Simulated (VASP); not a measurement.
# SnGe7 (Amm2) in VASP: a series of runs, part 2 of 2

VASP 6.6.1. The steps go on from the part before.

## (3) Relaxation of cell and atoms, PBEsol

This run uses another cell than the first one, of 24.28 Å³/atom, 1.017 times its volume.

File INCAR:

```
SYSTEM = SnGe7
PREC     = Accurate       ! precision mode
ENCUT    = 600            ! plane-wave cutoff, eV
EDIFF    = 1E-7           ! SCF threshold, eV
ISMEAR   = 0              ! smearing method
SIGMA    = 0.03           ! smearing width, eV
LREAL    = .False.        ! projectors in reciprocal space
LASPH    = .True.         ! aspherical terms in the spheres
NELM     = 80             ! most SCF steps
ALGO     = Normal         ! electronic algorithm
ISIF     = 3              ! what is computed and relaxed
LWAVE    = .False.        ! write WAVECAR
LCHARG   = .False.        ! write CHGCAR
GGA      = PS             ! functional
IBRION   = 2              ! ionic algorithm
NSW      = 90             ! ionic steps
EDIFFG   = -0.005         ! ionic threshold
KPAR     = 4
```

File KPOINTS:

```
Automatic mesh
0
Gamma
  6 6 6
  0 0 0
```

File POSCAR:

```
SnGe7                                   
1.0
   -0.0041363465      5.7874699218     -5.7980780755
    5.7833335753      5.7833335753      0.0000000000
    5.7874699218     -0.0041363465     -5.7980780755
  Sn              Ge            
     2    14
Direct
     0.5004384032823777    0.9995615967176222    0.5004384032823777
     0.5004384032823777    0.4995615967176222    0.5004384032823777
     0.0002805081710240    0.0001169616422307    0.4994855685445145
     0.0002805081710240    0.5001169616422309    0.4994855685445145
     0.4994855685445145    0.0001169616422307    0.0002805081710240
     0.4994855685445145    0.5001169616422309    0.0002805081710240
     0.0004543416236627    0.9995456583763374    0.0004543416236627
     0.0004543416236627    0.4995456583763373    0.0004543416236627
     0.3654604167511456    0.3845395832488544    0.3654604167511456
     0.3654604167511456    0.8845395832488545    0.3654604167511456
     0.8884320608203163    0.3707559497828594    0.3700560396139646
     0.8884320608203163    0.8707559497828593    0.3700560396139646
     0.3700560396139646    0.3707559497828594    0.8884320608203163
     0.3700560396139646    0.8707559497828593    0.8884320608203163
     0.8753926611929943    0.3746073388070058    0.8753926611929943
     0.8753926611929943    0.8746073388070057    0.8753926611929943
```

Potentials or basis: VASP PAW PBE potentials, release 64 (Sn_d, Ge_d).

Started as:

```console
cat potpaw_PBE.64/Sn_d/POTCAR potpaw_PBE.64/Ge_d/POTCAR > POTCAR
mpirun -np 4 vasp_std > vasp.out
```

OUTCAR:

```text
SYSTEM = SnGe7
   PREC = Accurate
   ENCUT = 600
   EDIFF = 1E-7
   ISMEAR = 0
   LREAL = .False.
   LASPH = .True.
   NELM = 80
   ISIF = 3
   GGA = PS
   IBRION = 2
   NSW = 90
   EDIFFG = -0.005

 ion  position               nearest neighbor table
   1  0.500  1.000  0.500-   9 2.58  10 2.58  12 2.60  14 2.60
   2  0.500  0.500  0.500-   9 2.58  10 2.58  11 2.60  13 2.60
   3  0.000  0.000  0.499-  10 2.44  12 2.48  11 2.48  16 2.51
   4  0.000  0.500  0.499-   9 2.44  11 2.48  12 2.48  15 2.51
   5  0.499  0.000  0.000-  10 2.44  14 2.48  13 2.48  16 2.51
   6  0.499  0.500  0.000-   9 2.44  13 2.48  14 2.48  15 2.51
[... 8 lines left out ...]
  15  0.875  0.375  0.875-   8 2.51   7 2.51   6 2.51   4 2.51
  16  0.875  0.875  0.875-   7 2.51   8 2.51   5 2.51   3 2.51

  LATTYP: Found a body centered orthorhombic cell.
 ALAT       =     8.1788687779
 B/A-ratio  =     1.0014304368
 C/A-ratio  =     1.4178190733

  Lattice vectors:

 A1 = (   5.7874699218,  -0.0041363465,   5.7980780755)
 A2 = (  -5.7874699218,   0.0041363465,   5.7980780755)
 A3 = (   0.0041363465,  -5.7874699218,  -5.7980780755)

Analysis of symmetry for initial positions (statically):
=====================================================================
[... 218 lines left out ...]
  -------------------------------------------------------------------------------------
  Total        0.0180471      0.0180471      0.0663134     -0.0511747      0.0000000      0.0000000
  in kB        0.0744434      0.0744434      0.2735397     -0.2110933      0.0000000      0.0000000
  external PRESSURE =       0.1408089 kB  Pullay stress =       0.0000000 kB
[... 337 lines left out ...]
--------------------------------------- Ionic step        8  -------------------------------------------

 number of electron     223.9999947 magnetization

 Free energy of the ion-electron system (eV)
  ---------------------------------------------------
  ext. energy  EPLUGINS =         0.00000000
  ---------------------------------------------------
  free energy    TOTEN  =       -77.05018379 eV

  energy without entropy =      -77.04915868  energy(sigma->0) =      -77.04967123

 E-fermi :   4.8615     XC(G=0):  -9.9156

 val. band max:        4.8549812120   @ k =   0.1667   0.0000  -0.0000
 cond. band min:       4.8645124807   @ k =  -0.1667   0.0000   0.1667
 fundamental gap:      0.0095312687
 Fermi energy:         4.8614922806

 k-point     1 :       0.0000    0.0000    0.0000
  band No.  band energies     occupation
      1     -19.9768      2.00000
      2     -19.9729      2.00000
      3     -19.9644      2.00000
      4     -19.9599      2.00000
      5     -19.9546      2.00000
      6     -19.9515      2.00000
[... 3037 lines left out ...]
    123       7.9625      0.00000
    124       7.9820      0.00000

 [... further k-points ...]

 [bands above 124 left out]

------------------------ aborting loop because EDIFF is reached ----------------------------------------

  FORCE on cell =-STRESS in cart. coord.  units (eV):
  Direction    XX          YY          ZZ          XY          YZ          ZX
  --------------------------------------------------------------------------------------
  -------------------------------------------------------------------------------------
  Total       -0.0375602     -0.0375602     -0.0392411     -0.0043589      0.0000000      0.0000000
  in kB       -0.1548915     -0.1548915     -0.1618230     -0.0179752      0.0000000      0.0000000
  external PRESSURE =      -0.1572020 kB  Pullay stress =       0.0000000 kB
[... 31 lines left out ...]
  FREE ENERGIE OF THE ION-ELECTRON SYSTEM (eV)
  ---------------------------------------------------
  free  energy   TOTEN  =       -77.0501837895 eV

  energy  without entropy=      -77.0491586800  energy(sigma->0) =      -77.04967123

 reached required accuracy - stopping structural energy minimisation
```

OSZICAR:

```text
N       E                     dE             d eps       ncg     rms          rms(c)
DAV:   1     0.364262461288E+04    0.36426E+04   -0.99906E+04 14230   0.474E+03
DAV:   2     0.827321995376E+03   -0.28153E+04   -0.27025E+04 12328   0.129E+03
DAV:   3     0.482828567779E+02   -0.77904E+03   -0.74555E+03 12376   0.333E+02
[... 71 lines left out ...]
DAV:   1    -0.770501838621E+02   -0.93306E-05   -0.26356E-03 14730   0.172E-01    0.155E-02
DAV:   2    -0.770501859665E+02   -0.21044E-05   -0.62025E-05 16832   0.479E-02    0.928E-03
DAV:   3    -0.770501839991E+02    0.19674E-05   -0.37478E-06 15548   0.230E-02    0.233E-03
DAV:   4    -0.770501838583E+02    0.14082E-06   -0.18233E-06 12878   0.167E-02    0.884E-04
DAV:   5    -0.770501837895E+02    0.68765E-07   -0.49676E-07 10208   0.827E-03
   8 F= -.77050184E+02 E0= -.77049671E+02  d E =-.917607E-05
```

CONTCAR:

```text
SnGe7
   1.00000000000000
    -0.0063261156489434    5.7871292738516491   -5.8003695298793323
     5.7808031582027057    5.7808031582027057    0.0000000000000000
     5.7871292738516491   -0.0063261156489434   -5.8003695298793323
  Sn              Ge
     2    14
Direct
     0.5003662320017955    0.9996337679982045    0.5003662320017955
     0.5003662320017955    0.4996337679982044    0.5003662320017955
     0.0003513472589455    0.0000246594236545    0.4995993338937383
     0.0003513472589455    0.5000246594236545    0.4995993338937383
     0.4995993338937383    0.0000246594236545    0.0003513472589455
     0.4995993338937383    0.5000246594236545    0.0003513472589455
[... 8 lines left out ...]
     0.8753903787022743    0.3746096212977257    0.8753903787022743
     0.8753903787022743    0.8746096212977257    0.8753903787022743

  0.00000000E+00  0.00000000E+00  0.00000000E+00
  0.00000000E+00  0.00000000E+00  0.00000000E+00
  0.00000000E+00  0.00000000E+00  0.00000000E+00
  0.00000000E+00  0.00000000E+00  0.00000000E+00
  0.00000000E+00  0.00000000E+00  0.00000000E+00
  0.00000000E+00  0.00000000E+00  0.00000000E+00
[... 8 lines left out ...]
  0.00000000E+00  0.00000000E+00  0.00000000E+00
  0.00000000E+00  0.00000000E+00  0.00000000E+00
```

Run time: 1.7 h. Hardware: 4 MPI ranks of Intel Xeon Platinum 8488C (Sapphire Rapids), shared host; peak memory 2.1 GiB.

Results:

```
Free energy                            : -77.0502 eV
Relaxed volume                         : 24.28 Å³/atom
Relaxed cell                           : a = 8.194 Å, b = 8.175 Å, c = 8.194 Å, α = 60.07°, β = 60.00°, γ = 60.07°
Space group after relaxing (to 0.05 Å) : Amm2 (No. 38)
Energy gained by relaxing              : 0.0 meV/atom
Ionic steps                            : 8
Pressure after relaxing                : 0.0 GPa
Largest force after relaxing           : 0.003 eV/Å
Band gap on the k mesh                 : none (metal or under the smearing width)
```

Forces on the atoms (eV/Å):
```
Sn   0.000  0.000 -0.001
Sn   0.000  0.000 -0.001
Ge   0.002 -0.002  0.002
Ge   0.002 -0.002  0.002
Ge  -0.002  0.002  0.002
Ge  -0.002  0.002  0.002
Ge   0.000  0.000 -0.002
Ge   0.000  0.000 -0.002
Ge   0.000  0.000  0.003
Ge   0.000  0.000  0.003
Ge   0.001 -0.001 -0.001
Ge   0.001 -0.001 -0.001
Ge  -0.001  0.001 -0.001
Ge  -0.001  0.001 -0.001
Ge   0.000  0.000 -0.003
Ge   0.000  0.000 -0.003
```

Final structure:
```yaml
crystal:
  lattice:
    - [-0.00633, 5.78713, -5.80037]
    - [5.78080, 5.78080, 0.00000]
    - [5.78713, -0.00633, -5.80037]
  atoms:
    - { symbol: Sn, position: [0.50037, 0.99963, 0.50037] }
    - { symbol: Sn, position: [0.50037, 0.49963, 0.50037] }
    - { symbol: Ge, position: [0.00035, 0.00002, 0.49960] }
    - { symbol: Ge, position: [0.00035, 0.50002, 0.49960] }
    - { symbol: Ge, position: [0.49960, 0.00002, 0.00035] }
    - { symbol: Ge, position: [0.49960, 0.50002, 0.00035] }
    - { symbol: Ge, position: [0.00054, 0.99946, 0.00054] }
    - { symbol: Ge, position: [0.00054, 0.49946, 0.00054] }
    - { symbol: Ge, position: [0.36538, 0.38462, 0.36538] }
    - { symbol: Ge, position: [0.36538, 0.88462, 0.36538] }
    - { symbol: Ge, position: [0.88833, 0.37082, 0.37004] }
    - { symbol: Ge, position: [0.88833, 0.87082, 0.37004] }
    - { symbol: Ge, position: [0.37004, 0.37082, 0.88833] }
    - { symbol: Ge, position: [0.37004, 0.87082, 0.88833] }
    - { symbol: Ge, position: [0.87539, 0.37461, 0.87539] }
    - { symbol: Ge, position: [0.87539, 0.87461, 0.87539] }
```

Caveat: the PAW data sets were made with another functional, which shifts forces and pressure a little.
